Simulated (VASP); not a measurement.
# Settings for AgCl: harmonic vibrations of a molecule

AgCl, molecule in box, 2 atoms in the cell. PBE, harmonic vibrations; PAW potentials Cl, Ag (PBE set). VASP 6.6.1.

Wanted: frequencies followed through the series within 10 cm⁻¹; zero-point energy within 0.003 eV.

Frequencies followed through the series: the series on displacements ran at EDIFF 0.0001, whose force noise it holds too.

The series start from Force threshold of the relaxation (eV/Å): -0.005; Electronic threshold EDIFF (eV): 1e-7; Cutoff ENCUT (eV): 300; Displacements per direction (NFREE): 2; Displacement POTIM (Å): 0.015; Method: IBRION 5; Precision mode and projectors: Accurate. Each series keeps the choices made before it, and each single choice may use up half of a tolerance. Times cover all steps of a run.

## Force threshold of the relaxation (eV/Å)

| Force threshold of the relaxation (eV/Å) | Frequencies followed through the series, largest deviation (cm⁻¹) | Zero-point energy (eV) |
|---|---|---|
| -0.05 | 1 | 0.0200 |
| -0.02 | 1 | 0.0200 |
| -0.01 | 0 | 0.0200 |
| -0.005 (reference) | 0 | 0.0200 |
| -0.002 | no result | no result |

Chosen: -0.05, the loosest value from which every tighter one stays within half of the tolerance (runs without a result left aside).

The chosen run and the next tighter one took the same steps, so the threshold itself isn't tested here.

## Electronic threshold EDIFF (eV)

| Electronic threshold EDIFF (eV) | Frequencies followed through the series, largest deviation (cm⁻¹) | Zero-point energy (eV) | Time (s) |
|---|---|---|---|
| 0.0001 | 1 | 0.0200 | 25 |
| 1e-5 | 0 | 0.0199 | 31 |
| 1e-6 | 0 | 0.0200 | 52 |
| 1e-7 | 0 | 0.0200 | 56 |
| 1e-8 (reference) | 0 | 0.0200 | 64 |

Chosen: 0.0001, the loosest value from which every tighter one stays within half of the tolerance.

## Cutoff ENCUT (eV)

| Cutoff ENCUT (eV) | Frequencies followed through the series, largest deviation (cm⁻¹) | Zero-point energy (eV) | Time (s) |
|---|---|---|---|
| 250 | 1 | 0.0201 | 23 |
| 300 | 0 | 0.0200 | 25 |
| 350 | 0 | 0.0200 | 38 |
| 400 (reference) | 0 | 0.0200 | 47 |

Chosen: 250.

## Displacements per direction (NFREE)

| Displacements per direction (NFREE) | Frequencies followed through the series, largest deviation (cm⁻¹) | Zero-point energy (eV) | Time (s) |
|---|---|---|---|
| 1 | 6 | 0.0196 | 15 |
| 2 | 2 | 0.0201 | 23 |
| 4 (reference) | 0 | 0.0200 | 36 |

Chosen: 2.

## Displacement POTIM (Å)

| Displacement POTIM (Å) | Frequencies followed through the series, largest deviation (cm⁻¹) | Zero-point energy (eV) | Time (s) |
|---|---|---|---|
| 0.015 | 0 | 0.0201 | 23 |
| 0.005 | 3 | 0.0199 | 21 |
| 0.03 | 0 | 0.0201 | 29 |
| 0.06 | 1 | 0.0200 | 26 |

Chosen: 0.015; no other choice that stays within half of the tolerance saves 30 % of the time.

## Method

| Method | Frequencies followed through the series, largest deviation (cm⁻¹) | Zero-point energy (eV) | Time (s) |
|---|---|---|---|
| IBRION 5 | 0 | 0.0201 | 23 |
| IBRION 6 | 0 | 0.0201 | 25 |
| IBRION 7 (perturbation theory) | 10 | 0.0195 | 35 |
| IBRION 8 (perturbation theory, symmetry) | 10 | 0.0195 | 36 |

Chosen: IBRION 5.

## Precision mode and projectors

| Precision mode and projectors | Frequencies followed through the series, largest deviation (cm⁻¹) | Zero-point energy (eV) | Time (s) |
|---|---|---|---|
| Accurate | 0 | 0.0201 | 23 |
| Normal | 1 | 0.0201 | 12 |
| Normal, LREAL Auto | 1 | 0.0202 | 12 |

Chosen: Normal, LREAL Auto, the fastest of those that stay within half of the tolerance.

## All choices together

| Input | Frequencies followed through the series, largest deviation (cm⁻¹) | Zero-point energy (eV) | Time (s) |
|---|---|---|---|
| EDIFF, PREC and one displacement a direction left to chance (naive) | 0 | 0.0200 | 19 |
| chosen settings | 3 | 0.0202 | 12 |
| reference settings throughout | 0 | 0.0200 | 185 |

The tolerance is met.

Values of the reference run: Frequencies followed through the series: 322.4 cm⁻¹.

## The input

INCAR.step1:
```
ALGO = Normal
EDIFF = 1E-8
EDIFFG = -0.05
ENCUT = 250
IBRION = 2
ISIF = 2
ISMEAR = 0
ISYM = 0
LASPH = True
LCHARG = False
LREAL = Auto
LWAVE = False
NELM = 100
NSW = 60
POTIM = 0.5
PREC = Normal
SIGMA = 0.01
```

INCAR.step2:
```
ALGO = Normal
EDIFF = 1E-4
ENCUT = 250
IBRION = 5
ISMEAR = 0
ISYM = 0
LASPH = True
LCHARG = False
LREAL = Auto
LWAVE = False
NELM = 100
NFREE = 2
NSW = 1
POTIM = 0.015
PREC = Normal
SIGMA = 0.01
```

KPOINTS:
```
k-points
0
Gamma
  1 1 1
```

POSCAR.step1:
```
AgCl
1.0
   11.0000000000      0.0000000000      0.0000000000
    0.0000000000     10.0000000000      0.0000000000
    0.0000000000      0.0000000000     10.0000000000
Cl Ag
1 1
Direct
    0.5896227300      0.4673550000      0.5523000000
    0.4127409100      0.5368450000      0.4545000000
```

Commands (each step's output is kept before the next begins):
```
cat potpaw_PBE.64/Cl/POTCAR potpaw_PBE.64/Ag/POTCAR > POTCAR
cp INCAR.step1 INCAR
cp POSCAR.step1 POSCAR
mpirun -np 4 vasp_gam > vasp.out
cp CONTCAR POSCAR
cp INCAR.step2 INCAR
mpirun -np 4 vasp_gam > vasp.out
```

The naive input happens to agree within the tolerance here, in 19 s.

The chosen input took VASP 6.6.1 12 s on 4 cores (Intel Xeon 6975P-C (Granite Rapids)), a shared host.
